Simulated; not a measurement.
## Equation of state of ruthenium, dhcp

All numbers below come from DFT, r2SCAN, plane waves (500 eV) with PAW, scalar-relativistic. The PAW files were generated under PBE, with cores re-solved for the functional.

The cell is scaled uniformly from the relaxed one, with fractional coordinates and shape fixed. Energies are extrapolated to zero smearing, pressures are those at the given smearing. Magnetic state: spin not included.

| V (Å³/atom) | E − E₀ (meV/atom) | P (GPa) |
| --- | --- | --- |
| 11.928 | 254.5 | 57.44 |
| 12.470 | 102.8 | 33.69 |
| 13.012 | 22.9 | 14.84 |
| 13.554 | 0.0 | -0.11 |
| 14.097 | 22.2 | -11.95 |
| 14.639 | 80.1 | -21.29 |
| 15.181 | 166.2 | -28.63 |

Task: Fit a third-order Birch-Murnaghan equation.

Result: V₀ = 13.54 Å³/atom, B₀ = 333 GPa, B₀′ = 4.8.

Time and hardware: 7 timed runs behind this (r2SCAN equation of state; inputs of 4 atoms) needed 20 to 32 s of wall time each (median 24 s), on one thread of Intel Xeon Platinum 8259CL (Skylake/Cascade Lake). The hosts were shared, and the program was a development build.
